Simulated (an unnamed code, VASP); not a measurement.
# Two plane-wave programs on TlCl

The input POSCAR:

```
TlCl
1.0
    3.8706878823      0.0000000000      0.0000000000
    0.0000000000      3.8706878823      0.0000000000
    0.0000000000      0.0000000000      3.8388256296
Tl Cl
1 1
Direct
    0.0000000000      0.0000000000      0.0000000000
    0.5000000000      0.5000000000      0.5000000000
```

The input INCAR.step1:

```
PREC = Accurate
ENCUT = 520
ISMEAR = 0
SIGMA = 0.01
LREAL = False
LASPH = True
NELM = 100
NBANDS = 17
GGA = PE
ALGO = Normal
EDIFF = 1E-4
LWAVE = True
LCHARG = False
```

Contents of INCAR.step2:

```
PREC = Accurate
ENCUT = 520
EDIFF = 1E-7
ISMEAR = 0
SIGMA = 0.01
LREAL = False
LASPH = True
NELM = 100
ALGO = Normal
ISIF = 2
LWAVE = False
LCHARG = True
METAGGA = R2SCAN
LMIXTAU = True
LELF = True
LVHAR = True
NBANDS = 17
ISTART = 1
```

Contents of KPOINTS:

```
regular mesh
0
Gamma
  6 6 6
```

Input for the unnamed code:

```yaml
crystal:
  lattice:
    - [3.8706878823, 0.0, 0.0]
    - [0.0, 3.8706878823, 0.0]
    - [0.0, 0.0, 3.8388256296]
  atoms:
    - { symbol: Tl, position: [0.0, 0.0, 0.0] }
    - { symbol: Cl, position: [0.5, 0.5, 0.5] }
kpoints:
  mp_grid: { grid: [6, 6, 6] }
  band_path:
    path:
      - [0.0, 0.0, 0.0]
      - [0.0, 0.5, 0.0]
      - [0.5, 0.5, 0.0]
      - [0.5, 0.5, 0.5]
      - [0.0, 0.0, 0.5]
    npoints: 1
hamiltonian:
  xc: r2scan
scf:
  occupations: { method: fixed }
  n_extra_bands: 4
output:
  forces: true
  stress: true
  eigenvalues: true
```

Change from the starting cell: biaxial_xy strain +0.8%.

Alike in both runs: task single point; functional r2SCAN; k mesh 6 × 6 × 6; no spin polarisation.

|  | VASP | unnamed code |
| --- | --- | --- |
| version | VASP 6.6.1 | unnamed code |
| potentials or method | VASP PAW PBE potentials, release 64 (Tl_d, Cl) | plane waves, PAW |
| plane-wave cutoff (eV) | 520 | 500 |
| occupations | gaussian, width 0.01 eV | fixed |
| valence electrons in the cell | 20 | 20 |

VASP gave:

| Item | Value |
| --- | --- |
| gap on the k mesh at the Fermi level (eV) | 2.51 |
| pressure (GPa) | -0.5 |
| largest component of the traceless stress (GPa) | 0.16 |

Estimate the unnamed code's values.

gap on the k mesh at the Fermi level (eV): 2.51; pressure (GPa): -0.4; largest component of the traceless stress (GPa): 0.16.

Caveats: the PAW data sets were made with another functional, which shifts forces and pressure a little (VASP); spin-orbit coupling is left out, which as a rule narrows the gap of such compounds by several tenths of an eV. A k mesh can miss the band edges.

Time and hardware:

- unnamed code: 1.9 s of wall time on 4 threads of an Arm Neoverse V1, started by `dft run input.yaml --threads 4 --pin off --max-ram 3686MiB --backend cpu --events-out ev --progress --plain --runs-dir out`.

Each run was timed once on a shared host, so it is rough. A time includes anything else that the run computed. The unnamed code was a development build. These times show the scale of the cost.
